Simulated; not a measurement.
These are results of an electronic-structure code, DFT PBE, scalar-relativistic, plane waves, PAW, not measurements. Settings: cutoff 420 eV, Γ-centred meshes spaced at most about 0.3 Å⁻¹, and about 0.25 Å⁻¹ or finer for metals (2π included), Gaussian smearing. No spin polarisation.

Each guess is relaxed in cell and atoms at zero pressure, on a coarse mesh first where it starts far from rest and then on a converged one. The steps can't lower the symmetry of the start, but it can rise. Energies are static (0 K, no zero-point motion).

Two unrelaxed guesses for BeAu₂S₂:

A.

```xyz
5
Lattice="-1.8372 1.8372 5.8963 1.8372 -1.8372 5.8963 1.8372 1.8372 -5.8963" Properties=species:S:1:pos:R:3 pbc="T T T"
Be    0.0000    0.0000    0.0000
S     0.0000    0.0000    1.6293
S     0.0000    0.0000   10.1634
Au    0.0000    0.0000    4.0990
Au    0.0000    0.0000    7.6937
```

B.

```xyz
5
Lattice="4.0005 0.0000 0.0000 0.0000 4.0005 0.0000 0.0000 0.0000 6.9021" Properties=species:S:1:pos:R:3 pbc="T T T"
Be    2.0003    2.0003    3.4511
S     0.0000    2.0003    3.4511
S     2.0003    0.0000    3.4511
Au    0.0000    2.0003    0.0000
Au    2.0003    0.0000    0.0000
```

**Question.** Where do they end, and which end is lower?

**Answer.** A ends lower, by 121 meV/atom. A: I4/mmm at 15.9 Å³/atom → I4/mmm at 21.8 Å³/atom; B: P4/mmm at 22.1 Å³/atom → P4/mmm at 18.3 Å³/atom. Counting S atoms around Au and Be (those within 1.25 times the shortest such distance or 1.15 times the sum of covalent radii), the end of A has Be 2, Au 4 and the end of B has Be 4, Au 2. End of A. Conventional cell: a = 3.717 Å, c = 15.770 Å. Be is surrounded by 2 S at 1.91 Å; S is surrounded by 1 Be at 1.91 Å and 4 Au at 2.65 Å; around Au lie 4 S at 2.65 Å. End of B. Conventional cell: a = 4.321 Å, c = 4.910 Å. Be is surrounded by 4 S at 2.16 Å; around S lie 2 Be at 2.16 Å and 2 Au at 2.45 Å; around Au lie 2 S at 2.45 Å.

Ends held by symmetry can be saddle points. Weakly bound directions are ill-defined at this level, which has no dispersion term (I4/mmm), and this can change margins and order among such cells. These runs have no spin–orbit coupling, which can matter for Au.
